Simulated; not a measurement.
Input and command of a calculation (plane waves; scalar-relativistic PAW potentials unless the input names others):

```yaml
crystal:
  lattice:
    - [2.7933415433, 0.0, 0.0]
    - [-1.3966707717, 2.4191047379, 0.0]
    - [0.0, 0.0, 13.8312517502]
  atoms:
    - { symbol: C, position: [0.3333333333, 0.6666666667, 0.25] }
    - { symbol: C, position: [0.6666666667, 0.3333333333, 0.75] }
    - { symbol: S, position: [0.3333333333, 0.6666666667, 0.648261213] }
    - { symbol: S, position: [0.6666666667, 0.3333333333, 0.148261213] }
    - { symbol: S, position: [0.3333333333, 0.6666666667, 0.851738787] }
    - { symbol: S, position: [0.6666666667, 0.3333333333, 0.351738787] }
basis:
  ecutwfc: 420
kpoints:
  mp_grid: { grid: [18, 18, 4] }
hamiltonian:
  xc: pbe
scf:
  occupations: { method: gaussian, width: 0.1 }
  NELM: 400
  max_iter: 60
output:
  forces: true
  eigenvalues: true
  stress: true
```

```bash
dft run input.yaml --threads 1 --pin off --max-ram 2560MiB --backend cpu --events-out ev --progress --plain --runs-dir out
```

Task: What is wrong with this input?

Result: The program refuses it, because of a keyword of another program (scf.NELM: not typed → 400). Without that key it is accepted.

Abridged log:
```
Error: YAML parse error: error: line 21 column 3: unknown field `NELM`, expected one of max_iter, algorithm, n_extra_bands, self_checks, convergence, lower_state_search, omitted_lower_state_checks, lower_solution_reach, mixing, occupations, eigensolver, initial_density, exx
  --> <input>:21:3
   |
19 | scf:
20 |   occupations: { method: gaussian, width: 0.1 }
21 |   NELM: 400
   |   ^ unknown field `NELM`, expected one of max_iter, algorithm, n_extra_bands, self_checks, convergence, lower_state_search, omitted_lower_state_checks, lower_solution_reach, mixing, occupations, eigensolver, initial_density, exx
22 |   max_iter: 60
23 | output:
   |
```